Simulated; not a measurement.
The calculation used an electronic-structure code, DFT PBE, scalar-relativistic, plane waves, PAW. All cells share a 420 eV cutoff and Γ-centred k meshes spaced about 0.3 Å⁻¹ or finer (0.25 for metals, 2π included). No spin polarisation.

A search over trial structures of In5Sb gave this relaxed cell.

```cif
data_structure
_symmetry_space_group_name_H-M 'P4/mmm'
_symmetry_Int_Tables_number 123
_cell_length_a 3.3519
_cell_length_b 3.3519
_cell_length_c 14.8670
_cell_angle_alpha 90.000
_cell_angle_beta 90.000
_cell_angle_gamma 90.000
_cell_volume 167.03
loop_
_atom_site_label
_atom_site_type_symbol
_atom_site_symmetry_multiplicity
_atom_site_Wyckoff_symbol
_atom_site_fract_x
_atom_site_fract_y
_atom_site_fract_z
_atom_site_occupancy
In1 In 2 h 0.50000 0.50000 0.16624 1
In2 In 2 g 0.00000 0.00000 0.33561 1
In3 In 1 d 0.50000 0.50000 0.50000 1
Sb1 Sb 1 a 0.00000 0.00000 0.00000 1
```

Question: Is it a true minimum?

Answer: As far as tested, yes. The phonons on a 2×2×1 q mesh of the computed 6-atom cell show no imaginary mode. (Phonon run: 10×10×2 k mesh, Gaussian smearing of 0.10 eV.) The optical modes at Γ run from 21 to 90 cm⁻¹, and the highest mode on the mesh lies at 103 cm⁻¹. In on a site of symmetry 4mm is surrounded by 8 In at 3.35–3.46 Å and 4 Sb at 3.42 Å; In on a second site of symmetry 4mm is surrounded by 12 In at 3.35–3.46 Å; In on a site of symmetry 4/mmm has 12 In at 3.35–3.40 Å; Sb has 4 Sb at 3.35 Å and 8 In at 3.42 Å. The phonon run warned that its eigensolver hadn't fully converged.

These runs have no spin–orbit coupling, which can matter for Sb. Phonons of metals hang on the k mesh and the smearing.

Wall time of the runs, where recorded: PBE cell relaxation (6 atoms), 46 s on one thread; PBE phonon run, 4.7 min on 3 threads. They ran on Intel Xeon 6975P-C (Granite Rapids). Launch command of the longer: `dft run input.yaml --threads 3 --pin off --max-ram 7680MiB --backend cpu --events-out ev --progress --plain --runs-dir out`. Each time covers all that its run computed. The hosts were shared with other jobs. The program was a development build.
